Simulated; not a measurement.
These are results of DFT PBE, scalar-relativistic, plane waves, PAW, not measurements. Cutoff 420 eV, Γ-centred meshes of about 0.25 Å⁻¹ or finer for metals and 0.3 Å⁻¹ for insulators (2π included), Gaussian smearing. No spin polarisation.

Relaxed structures of ZrHgSb₃S₃, with energies over the first row. Coordination counts S atoms around Hg, Sb and Zr (those within 1.25 times the shortest such distance or 1.15 times the sum of covalent radii; a plus sign parts nearer from farther groups; the shortest distance is added where it is long for a bond; a slash parts the counts of unlike sites).

```tsv
#	form	sites	V (Å³/atom)	coordination	ΔE (meV/atom)
1	R3m	Zr 3a; Hg 3a; Sb 9b; S 9b	48.8	Zr 3, Hg 3 from 3.4 Å, Sb 1	0
2	Pm	Zr 1b; Hg 1a; Sb 1a, 1a, 1b; S 1b, 1b, 1a	28.2	Zr 2, Hg 2, Sb 1/2+1/3+1	8
3	Immm	Zr 2b; Hg 2d; Sb 4i, 2c; S 4j, 2a	25.2	Zr 4, Hg 2+2 from 3.1 Å, Sb 5/12 from 4.0 Å	17
4	Cmm2	Zr 2a; Hg 2b; Sb 4e, 2b; S 4e, 2a	28.1	Zr 2, Hg 2+2 from 3.2 Å, Sb 1/2	84
```

A further structure, relaxed alike:

```
CELL_PARAMETERS angstrom
3.09957 -6.37560 0.00000
3.09957 6.37560 0.00000
-2.22439 0.00000 5.06613
ATOMIC_POSITIONS crystal
Zr 0.00000 0.00000 0.00000
Hg 0.50000 0.50000 0.50000
Sb 0.00000 0.50000 0.50000
Sb 0.50000 0.00000 0.50000
Sb 0.50000 0.50000 0.00000
S 0.19340 0.80659 0.00000
S 0.80659 0.19340 0.00000
S 0.00000 0.00000 0.50000
```

Q: Where does it fall in the ranking, and at what energy?

A: It is the highest, 120 meV/atom above row 1, with space group C2/m (No. 12) and 25.0 Å³/atom. The shortest distance is 2.47 Å (Zr–S) in this cell and 2.41 Å (Zr–S) in row 1. Row 1 holds Sb–Sb units of three or more atoms (shortest 2.95 Å); in this cell the shortest Sb–Sb distance is 3.10 Å, near bonding range too. Zr is surrounded by 2 S at 2.47 Å, 2 S at 2.77 Å, 2 Sb at 3.10 Å and 2 Hg at 3.22 Å; Hg has 2 Sb at 2.77 Å, 2 S at 3.10 Å, 2 Zr at 3.22 Å and 4 Sb at 3.54 Å; around Sb on a site of symmetry -1 lie 2 S at 2.67 Å, 2 Sb at 3.10 Å, 2 Hg at 3.54 Å, 2 S at 3.54 Å and 2 S at 3.74 Å; S on a site of symmetry 2 has 1 Zr at 2.47 Å and 2 Sb at 2.67 Å; 2 more sites not described.

For metals, differences of a few meV/atom aren't resolved. Weakly bound directions are ill-defined at this level, which has no dispersion term (Cmm2), and this can change margins and order among such cells. Spin–orbit coupling, which can matter for Hg and Sb, is left out. In R3m, Pm, Immm, Cmm2, C2/m an odd number of electrons in the primitive cell allows no gap without spin; a larger cell or a magnetic state could open one. Trial moments fell under 0.15 μB along the way in R3m, Pm, Immm, Cmm2 and C2/m; another start might hold them. Cells relaxed within their symmetry can be saddle points.

Wall time of the runs with 8 atoms in the input, where recorded: PBE single point (5 runs), 56 to 83 s each; PBE cell relaxation (5 runs), 4.6 to 11 min each. They ran on one thread of Arm Neoverse V1. Launch command: `dft run input.yaml --threads 1 --pin off --max-ram 2560MiB --backend cpu --events-out ev --progress --plain --runs-dir out`. This isn't a like-for-like benchmark. The hosts were shared with other jobs. The program was a development build.
